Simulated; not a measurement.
Level of theory: DFT PBE, scalar-relativistic, plane waves, PAW. Settings: cutoff 420 eV, Γ-centred meshes spaced at most about 0.3 Å⁻¹, and about 0.25 Å⁻¹ or finer for metals (2π included), Gaussian smearing. No spin polarisation.

Each guess is relaxed in cell and atoms at zero pressure, on a coarse mesh first where it starts far from rest and then on a converged one. The steps can't lower the symmetry of the start, but it can rise. Energies are static (0 K, no zero-point motion).

Two unrelaxed guesses for P3C:

Guess 1.

Space group Im-3m (No. 229). a = 5.294 Å, b = 5.294 Å, c = 5.294 Å, α = 90.00°, β = 90.00°, γ = 90.00°
```json
{"atom": "P", "site": "6b", "symmetry": "4/mm.m", "x": "0.5000", "y": "0.0000", "z": "0.0000"}
{"atom": "C", "site": "2a", "symmetry": "m-3m", "x": "0.0000", "y": "0.0000", "z": "0.0000"}
```

Guess 2.

Space group Fm-3m (No. 225). a = 6.735 Å, b = 6.735 Å, c = 6.735 Å, α = 90.00°, β = 90.00°, γ = 90.00°
```
atom  site  symmetry       x       y       z
   P    8c      -43m  0.2500  0.7500  0.7500
   P    4b      m-3m  0.5000  0.0000  0.0000
   C    4a      m-3m  0.0000  0.0000  0.0000
```

Problem. Do they relax into the same structure? If not, which is lower?

Solution. No. Guess 1 ends lower, by 0.68 eV/atom. Guess 1: Im-3m at 18.6 Å³/atom → Im-3m at 11.9 Å³/atom; Guess 2: Fm-3m at 19.1 Å³/atom → Fm-3m (BiF3 (D0_3) type) at 11.9 Å³/atom. Counting P atoms around C (those within 1.25 times the shortest such distance or 1.15 times the sum of covalent radii; a plus sign parts nearer from farther groups; the shortest distance is added where it is long for a bond), the end of guess 1 has C 6 from 2.3 Å and the end of guess 2 has C 8+6 from 2.5 Å. The end of guess 1 holds P–P bonds in all directions (shortest 2.28 Å); in the end of guess 2 the shortest P–P distance is 2.49 Å, near bonding range too. End of guess 1. Conventional cell: a = 4.570 Å. Around P lie 2 C at 2.28 Å and 4 P at 2.28 Å; C is surrounded by 6 P at 2.28 Å. End of guess 2. Conventional cell: a = 5.756 Å. P on a site of symmetry -43m is surrounded by 4 C at 2.49 Å, 4 P at 2.49 Å and 6 P at 2.88 Å; P on a site of symmetry m-3m is surrounded by 8 P at 2.49 Å and 6 C at 2.88 Å; around C lie 8 P at 2.49 Å and 6 P at 2.88 Å.

Ends held by symmetry can be saddle points. Even the lowest of the cells shown lies +0.90 eV/atom against the elements. In Im-3m, Fm-3m an odd number of electrons in the primitive cell allows no gap without spin; a larger cell or a magnetic state could open one. Some types were kept out of the candidates beforehand, so the set may lack a known form.
